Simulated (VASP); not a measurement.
# Settings for Ga: band structure

Ga, I4/mmm (no. 139), 1 atom in the cell. PBE, spin-orbit coupling; PAW potentials Ga_d (PBE set). VASP 6.6.1.

Wanted: band energies at the path's corners within 0.02 eV.

What the run is for: bands; Route: KPOINTS_OPT.

Caution: the series after EDIFF ran at its loose choice, so their scatter is partly unfinished convergence.

Band energies at the path's corners: the four highest filled and four next bands alone, counted from the Fermi level of the mesh, whose own shifts they hold.

POSCAR:
```
Ga
1.0
   -1.3843987196      1.3843987196      2.3112238365
    1.3843987196     -1.3843987196      2.3112238365
    1.3843987196      1.3843987196     -2.3112238365
Ga
1
Direct
    0.0000000000      0.0000000000      0.0000000000
```

The series start from Plane-wave cutoff (eV): 330; Smearing width (eV): 0.1; k-point mesh: 15 × 15 × 15; Electronic threshold (eV): 1e-6; Precision mode (PREC): Accurate; Bands in all (NBANDS): 41; Aspherical gradient terms in the spheres (LASPH): yes. Each series keeps the choices made before it, and each single choice may use up half of a tolerance.

## Plane-wave cutoff (eV)

| Plane-wave cutoff (eV) | Band energies at the path's corners, largest deviation (eV) |
|---|---|
| 230 | 0.180 |
| 280 | 0.005 |
| 330 | 0.016 |
| 370 | 0.007 |
| 460 | 0.000 |
| 580 (reference) | 0.000 |

Chosen: 370, the loosest value from which every tighter one stays within half of the tolerance.

## Smearing width (eV)

| Smearing width (eV) | Band energies at the path's corners, largest deviation (eV) | Time (s) |
|---|---|---|
| 0.4 | 0.009 | 50 |
| 0.3 | 0.012 | 50 |
| 0.2 | 0.012 | 43 |
| 0.15 | 0.009 | 44 |
| 0.1 | 0.006 | 49 |
| 0.05 (reference) | 0.000 | 44 |

Chosen: 0.15.

These runs use the 15 × 15 × 15 mesh, and narrower widths need denser meshes.

## k-point mesh

| k-point mesh | Band energies at the path's corners, largest deviation (eV) | Time (s) |
|---|---|---|
| 6 × 6 × 6 | 0.109 | 18 |
| 8 × 8 × 8 | 0.197 | 20 |
| 10 × 10 × 10 | 0.006 | 25 |
| 12 × 12 × 12 | 0.086 | 31 |
| 15 × 15 × 15 | 0.037 | 44 |
| 18 × 18 × 18 | 0.011 | 56 |
| 22 × 22 × 22 (reference) | 0.000 | 84 |

Chosen: 22 × 22 × 22; the next looser run is off by more than half of the tolerance, so convergence isn't shown beyond this value.

## Electronic threshold (eV)

| Electronic threshold (eV) | Band energies at the path's corners, largest deviation (eV) | Time (s) |
|---|---|---|
| 0.001 | 0.000 | 66 |
| 0.0001 | 0.000 | 71 |
| 1e-5 | 0.000 | 74 |
| 1e-6 | 0.000 | 84 |
| 1e-7 (reference) | 0.000 | 88 |

Chosen: 0.001.

## Precision mode (PREC)

| Precision mode (PREC) | Band energies at the path's corners, largest deviation (eV) | Time (s) |
|---|---|---|
| SingleN | 0.003 | 23 |
| Normal | 0.000 | 23 |
| Accurate (reference) | 0.000 | 66 |

Chosen: SingleN.

## Bands in all (NBANDS)

| Bands in all (NBANDS) | Band energies at the path's corners, largest deviation (eV) |
|---|---|
| 23 | 0.002 |
| 25 | 0.002 |
| 27 | 0.002 |
| 31 | 0.001 |
| 41 | 0.001 |
| 61 (reference) | 0.000 |

Chosen: 23.

## Aspherical gradient terms in the spheres (LASPH)

| Aspherical gradient terms in the spheres (LASPH) | Band energies at the path's corners, largest deviation (eV) | Time (s) |
|---|---|---|
| yes | 0.000 | 14 |
| no | 0.003 | 12 |

Chosen: yes; no other choice that stays within half of the tolerance saves 30 % of the time.

## All choices together

| Input | Band energies at the path's corners, largest deviation (eV) | Time (s) |
|---|---|---|
| the program's defaults (naive) | 0.018 | 4.8 |
| chosen settings | 0.013 | 14 |
| reference settings throughout | 0.000 | 205 |

The chosen settings stay within the tolerance of the reference run, but the reference itself isn't shown to be converged in: k-point mesh.

## The input

INCAR:
```
  GGA = PE
  LSORBIT = True
  MAGMOM = 0 0 0
  LORBIT = 11
  ISMEAR = 1
  SIGMA = 0.15
  LWAVE = False
  LCHARG = False
  NBANDS = 23
  PREC = SingleN
  LASPH = True
  LREAL = False
  ALGO = Normal
  EDIFF = 0.001
  NELM = 200
  GGA_COMPAT = False
  ENCUT = 370
  KPAR = 8
```

KPOINTS:
```
Automatic mesh
0
Gamma
  22 22 22
  0 0 0
```

KPOINTS_OPT:
```
path GXYSGZS1NPY1Z,XP
12
line-mode
reciprocal
 0.0000000000  0.0000000000  0.0000000000  G
 0.0000000000  0.0000000000  0.5000000000  X

 0.0000000000  0.0000000000  0.5000000000  X
-0.1793941871  0.1793941871  0.5000000000  Y

-0.1793941871  0.1793941871  0.5000000000  Y
-0.3396970935  0.3396970935  0.3396970935  S

-0.3396970935  0.3396970935  0.3396970935  S
 0.0000000000  0.0000000000  0.0000000000  G

 0.0000000000  0.0000000000  0.0000000000  G
 0.5000000000  0.5000000000 -0.5000000000  Z

 0.5000000000  0.5000000000 -0.5000000000  Z
 0.3396970935  0.6603029065 -0.3396970935  S1

 0.3396970935  0.6603029065 -0.3396970935  S1
 0.0000000000  0.5000000000  0.0000000000  N

 0.0000000000  0.5000000000  0.0000000000  N
 0.2500000000  0.2500000000  0.2500000000  P

 0.2500000000  0.2500000000  0.2500000000  P
 0.5000000000  0.5000000000 -0.1793941871  Y1

 0.5000000000  0.5000000000 -0.1793941871  Y1
 0.5000000000  0.5000000000 -0.5000000000  Z

 0.0000000000  0.0000000000  0.5000000000  X
 0.2500000000  0.2500000000  0.2500000000  P
```

Commands:
```
cat potpaw_PBE.64/Ga_d/POTCAR > POTCAR
mpirun -np 8 vasp_ncl > vasp.out
```

The naive input happens to agree within the tolerance here, in 4.8 s.

The chosen input took VASP 6.6.1 14 s on 8 cores (Intel Xeon Platinum 8375C @ 2.90GHz (Ice Lake)), a shared host.

## An input that fails: damping step far too long

It ends without the result that was asked for.

Changes against the starting input:
```
- ALGO = Normal
- NELM = 200
+ ALGO = Damped
+ NELM = 73
+ TIME = 4.0
```
